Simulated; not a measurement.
Molecular dynamics on a 1×1×1 supercell (4 atoms) of CuScO2 (3R delafossite), relaxed with r2SCAN. Forces come from PBEsol: Langevin thermostat and barostat (NPT), 200 K, steps of 1 fs. Computed, non-magnetic; the trajectory is short and the cell small, so nothing here is a converged average. The structure comes from a prototype and may be hypothetical.

```yaml
crystal:
  lattice:
    - [1.6079294805, 0.9283385184, 5.6768701751]
    - [-1.6079294805, 0.9283385184, 5.6768701751]
    - [0.0, -1.8566770368, 5.6768701751]
  atoms:
    - { symbol: Cu, position: [0.0, 0.0, 0.0] }
    - { symbol: Sc, position: [0.5, 0.5, 0.5] }
    - { symbol: O, position: [0.1069597852, 0.1069597852, 0.1069597852] }
    - { symbol: O, position: [0.8930402148, 0.8930402148, 0.8930402148] }
kpoints:
  mp_grid: { grid: [6, 6, 6] }
hamiltonian:
  xc: pbesol
scf:
  occupations: { method: fermi_dirac, width: 0.02 }
md:
  ensemble: npt_langevin
  temperature: 200
  timestep: 1.0
  n_steps: 40
  initial_velocities: maxwell_boltzmann
  seed: 3590
```

Run as `dft run input.yaml --threads 4 --pin off --max-ram 3686MiB --backend cpu --events-out ev --progress --plain --runs-dir out`. It took 2.2 min on 4 threads of Arm Neoverse V1, on a shared host; peak host memory 0.61 GiB.

```
step  t (fs)  T (K)  free energy F from step 0 (meV/atom)  kinetic energy (meV/atom)  pressure (GPa)  volume (Å³/atom)  largest force (eV/Å)
   0       0    150                                   0.0                       19.4           -2.08             12.71                  0.01
   1       1    154                                   0.1                       19.8           -2.05             12.71                  0.10
   2       2    149                                   0.4                       19.3           -1.92             12.70                  0.19
   3       3    141                                   0.8                       18.2           -1.72             12.68                  0.29
   4       4    123                                   1.4                       15.9           -1.54             12.66                  0.38
   5       5    115                                   2.3                       14.9           -1.42             12.65                  0.47
   6       6    108                                   3.4                       14.0           -1.28             12.64                  0.56
   7       7     96                                   4.5                       12.4           -1.11             12.63                  0.65
   8       8     85                                   5.7                       11.0           -0.93             12.62                  0.72
   9       9     69                                   6.9                        8.9           -0.73             12.60                  0.78
  10      10     67                                   8.0                        8.7           -0.49             12.58                  0.83
  11      11     68                                   9.1                        8.8           -0.21             12.57                  0.88
  12      12     46                                  10.2                        5.9            0.11             12.54                  0.91
  13      13     36                                  10.8                        4.6            0.46             12.51                  0.91
  14      14     41                                  11.4                        5.2            0.83             12.49                  0.92
  15      15     36                                  12.1                        4.6            1.17             12.46                  0.97
  16      16     37                                  12.5                        4.7            1.47             12.44                  1.00
  17      17     46                                  12.8                        5.9            1.72             12.42                  1.02
  18      18     56                                  12.9                        7.3            1.94             12.41                  1.03
  19      19     52                                  13.2                        6.7            2.11             12.39                  1.04
  20      20     54                                  13.4                        7.0            2.26             12.38                  1.04
  21      21     64                                  13.6                        8.3            2.43             12.37                  1.03
  22      22     56                                  13.8                        7.2            2.53             12.37                  1.00
  23      23     58                                  13.7                        7.5            2.55             12.37                  0.95
  24      24     53                                  13.5                        6.9            2.42             12.38                  0.90
  25      25     54                                  13.2                        7.0            2.15             12.40                  0.85
  26      26     54                                  13.0                        7.0            1.86             12.42                  0.81
  27      27     53                                  12.7                        6.8            1.57             12.45                  0.78
  28      28     58                                  12.3                        7.5            1.33             12.47                  0.75
  29      29     77                                  12.0                        9.9            1.10             12.49                  0.73
  30      30     92                                  11.8                       11.8            0.84             12.51                  0.72
  31      31    102                                  11.7                       13.2            0.56             12.53                  0.71
  32      32     98                                  11.6                       12.7            0.23             12.56                  0.70
  33      33     79                                  11.6                       10.2           -0.13             12.59                  0.69
  34      34     71                                  11.7                        9.2           -0.44             12.62                  0.69
  35      35     61                                  11.9                        7.9           -0.70             12.64                  0.68
  36      36     71                                  12.1                        9.2           -0.91             12.66                  0.69
  37      37     63                                  12.2                        8.1           -1.16             12.68                  0.70
  38      38     52                                  12.4                        6.8           -1.44             12.70                  0.71
  39      39     66                                  12.7                        8.5           -1.63             12.72                  0.72
  40      40     74                                  13.1                        9.6           -1.76             12.73                  0.73
```

The temperature starts at 150 K, is lowest at step 15 (36 K, 15 fs) and ends at 74 K. The thermostat hasn't had time to restore it. The atoms start on their lattice sites with kinetic energy alone, so much of it first passes into potential energy. The first value is 3/4 of the setting, since velocities are drawn without the motion of the centre of mass and T is counted over all atoms.

Positions (Å) and forces (eV/Å) at step 40:
```
cell (Å): 1.609 0.929 5.680; -1.609 0.929 5.680; 0.000 -1.858 5.680
Cu  -0.024   0.003  -0.019    -0.143  -0.030   0.207
Sc   0.015   0.005   8.507    -0.567  -0.034  -0.065
O   -0.049   0.025   1.827     0.152  -0.204  -0.522
O   -0.103  -0.041  15.196     0.558   0.268   0.379
```
